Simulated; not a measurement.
Method: DFT PBE, scalar-relativistic, plane waves, PAW. All cells share a 420 eV cutoff and Γ-centred k meshes spaced about 0.3 Å⁻¹ or finer (0.25 for metals, 2π included). No spin polarisation.

All energies are static (0 K, no zero-point motion).

Two relaxed structures of Si4IrPt2:

A.

```xyz
7
Lattice="4.6805 0.0000 0.0000 0.0000 4.6805 0.0000 0.0000 0.0000 5.0264" Properties=species:S:1:pos:R:3 pbc="T T T"
Si    0.0000    0.0000    1.6873
Si    2.3403    0.0000    0.1132
Si    0.0000    2.3403    0.1132
Si    2.3403    2.3403    3.5631
Ir    0.0000    0.0000    4.3297
Pt    2.3403    0.0000    2.5561
Pt    0.0000    2.3403    2.5561
```

B.

```xyz
7
Lattice="3.6203 0.0000 0.0000 -1.8102 3.1353 0.0000 0.0000 0.0000 10.4103" Properties=species:S:1:pos:R:3 pbc="T T T"
Si    0.0000    2.0902    9.1171
Si    0.0000    2.0902    1.2932
Si    0.0000    2.0902    4.0223
Si    0.0000    2.0902    6.3880
Ir    1.8102    1.0451    0.0000
Pt    1.8102    1.0451    2.7972
Pt    1.8102    1.0451    7.6131
```

**Question.** Which form is favoured at zero pressure, and by what margin per atom?

**Answer.** B is lower, by 133 meV/atom. A has space group P4mm (No. 99), 15.7 Å³/atom and no gap on its mesh; B has space group P-6m2 (No. 187), 16.9 Å³/atom and no gap. Counting Si atoms around Ir and Pt (those within 1.25 times the shortest such distance or 1.15 times the sum of covalent radii, 1.27 where that leaves under three), A and B both have Ir 6, Pt 6. B holds Si–Si pairs (shortest 2.37 Å); in A the shortest Si–Si distance is 2.82 Å, near bonding range too. The lower one is the more open, so pressure narrows the difference. Both come from trial cells of a structure search, whose lowest cell (C2/m, 16.0 Å³/atom) lies 58 meV/atom below the lower of the two.

These runs have no spin–orbit coupling, which can matter for Ir and Pt. Trial moments fell under 0.15 μB along the way in P4mm and P-6m2; another start might hold them. With atoms moved at random, B came back. A had no clear such test and can be a saddle point. Some candidate types were left out of the draw beforehand, so a known form may be missing.

Wall time of the runs with 7 atoms in the input, where recorded: PBE single point (2 runs), 14 to 17 s each; PBE cell relaxation (3 runs), 86 s to 3.2 min each. They ran on one thread of Intel Xeon Platinum 8488C (Sapphire Rapids). Launch command: `dft run input.yaml --threads 1 --pin off --max-ram 2560MiB --backend cpu --events-out ev --progress --plain --runs-dir out`. The times give a sense of scale, and aren't a controlled comparison. The hosts were shared with other jobs. The program was a development build.
